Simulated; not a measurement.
## Thermal properties of Ta2TiN3 from its phonons

Theory: DFT PBE, scalar-relativistic, plane waves, PAW. Plane waves to 420 eV; Γ-centred k mesh 12×12×12; Fermi-Dirac smearing of 0.15 eV. No spin polarisation. Phonons by linear response, acoustic sum rule imposed.

Equilibrium structure at this level:
```cif
data_structure
_symmetry_space_group_name_H-M 'P-62m'
_symmetry_Int_Tables_number 189
_cell_length_a 5.1793
_cell_length_b 5.1793
_cell_length_c 2.9150
_cell_angle_alpha 90.000
_cell_angle_beta 90.000
_cell_angle_gamma 120.000
_cell_volume 67.72
loop_
_atom_site_label
_atom_site_type_symbol
_atom_site_symmetry_multiplicity
_atom_site_Wyckoff_symbol
_atom_site_fract_x
_atom_site_fract_y
_atom_site_fract_z
_atom_site_occupancy
Ti1 Ti 1 a 0.00000 0.00000 0.00000 1
Ta1 Ta 2 d 0.33333 0.66667 0.50000 1
N1 N 3 f 0.38525 0.00000 0.00000 1
```

It was reached by relaxing an invented guess, and it needn't be the stable form of this composition. In a metal, frequencies and elastic constants depend on the k mesh and the smearing, soft modes and shear constants most. Spin–orbit coupling is left out, which matters for heavy elements. The q mesh is coarse, so values between its points are rough.

Force constants from linear response on a 2×2×4 q mesh, interpolated to a fine mesh.

Phonon density of states, in bins of 10 cm⁻¹:
(bin centre (cm⁻¹), share of modes (%)): (5, 0.0), (15, 0.0), (25, 0.0), (35, 0.1), (45, 0.1), (55, 0.2), (65, 0.2), (75, 0.3), (85, 0.5), (95, 0.8), (105, 1.0), (115, 1.2), (125, 1.3), (135, 1.8), (145, 4.2), (155, 3.3), (165, 3.0), (175, 4.8), (185, 3.5), (195, 2.2), (205, 2.1), (215, 2.5), (225, 2.4), (235, 2.3), (245, 1.0), (255, 0.2), (265, 3.2), (275, 3.0), (285, 3.3), (295, 1.6), (305, 0.0), (315, 0.0), (325, 0.0), (335, 0.0), (345, 0.0), (355, 0.0), (365, 0.0), (375, 0.0), (385, 0.0), (395, 0.0), (405, 0.0), (415, 0.0), (425, 0.0), (435, 0.0), (445, 0.0), (455, 0.0), (465, 0.0), (475, 0.0), (485, 0.0), (495, 0.0), (505, 0.0), (515, 0.0), (525, 0.0), (535, 1.0), (545, 12.0), (555, 4.5), (565, 4.3), (575, 5.4), (585, 3.7), (595, 3.3), (605, 2.4), (615, 1.9), (625, 0.8), (635, 0.9), (645, 1.4), (655, 2.2), (665, 2.9), (675, 2.5), (685, 0.8), (695, 0.1)

(1) What is the zero-point energy per atom?

(2) How large are the vibrational entropy and heat capacity at 300 K?

(3) Tabulate them against temperature.

Answers

(1) 72.9 meV.

(2) S = 2.09 k_B and C_V = 2.19 k_B per atom, 73 % of the Dulong–Petit value.

(3)
```
T (K)  F_vib (meV/atom)  S (k_B/atom)  C_V (k_B/atom)
  100              71.7          0.45            0.84
  200              64.1          1.31            1.67
  300              49.4          2.09            2.19
  400              28.4          2.77            2.48
  500               2.0          3.34            2.64
  600             -28.9          3.83            2.74
  700             -63.9          4.26            2.81
  800            -102.2          4.64            2.85
  900            -143.7          4.98            2.88
 1000            -187.9          5.28            2.90
```

The PBE phonon run behind this needed 24 min of wall time on 4 threads of Arm Neoverse V2, with a peak memory of 4.7 GiB. The command was `dft run input.yaml --threads 4 --pin off --max-ram 8192MiB --backend cpu --events-out ev --progress --plain --runs-dir out`. The host was shared, so the time is rough. The program was a development build.
